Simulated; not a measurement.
All numbers below come from DFT PBE, scalar-relativistic, plane waves, PAW. All cells share a 420 eV cutoff and Γ-centred k meshes spaced at most about 0.3 Å⁻¹ (about 0.25 or finer for metals, 2π included). No spin polarisation.

Temperature and zero-point effects are left out.

Two forms of CdHg3S4 were relaxed alike.

A.

```xyz
8
Lattice="5.9735 0.0000 0.0000 0.0000 5.9735 0.0000 0.0000 0.0000 5.9735" Properties=species:S:1:pos:R:3 pbc="T T T"
Cd    0.0000    0.0000    0.0000
Hg    0.0000    2.9867    2.9867
Hg    2.9867    0.0000    2.9867
Hg    2.9867    2.9867    0.0000
S     4.4897    4.4897    1.4838
S     4.4897    1.4838    4.4897
S     1.4838    4.4897    4.4897
S     1.4838    1.4838    1.4838
```

B.

```xyz
8
Lattice="4.2287 0.0000 0.0000 0.0000 4.2287 0.0000 0.0000 0.0000 11.9289" Properties=species:S:1:pos:R:3 pbc="T T T"
Cd    2.1144    2.1144    0.0000
Hg    0.0000    0.0000    8.9668
Hg    0.0000    0.0000    2.9620
Hg    2.1144    2.1144    5.9644
S     2.1144    0.0000    1.4592
S     0.0000    2.1144    4.4634
S     2.1144    0.0000    7.4654
S     0.0000    2.1144   10.4696
```

Question: Which arrangement of the elements on these sites is preferred, and by what margin?

Answer: They are level within the accuracy (under 1 meV/atom apart). The two share one framework of sites and differ in which element sits where. A has Cd and Hg ordered on zinc blende sites, space group P-43m (No. 215), 26.6 Å³/atom and no gap on its mesh; B has Cd and Hg ordered on zinc blende sites, space group P-4m2 (No. 115), 26.7 Å³/atom and no gap. Counting S atoms around Cd and Hg (those within 1.25 times the shortest such distance or 1.15 times the sum of covalent radii), A and B both have Cd 4, Hg 4. Both come from invented guesses.

For metals, differences of a few meV/atom aren't resolved. These runs have no spin–orbit coupling, which can matter for Hg. Cells relaxed within their symmetry can be saddle points.
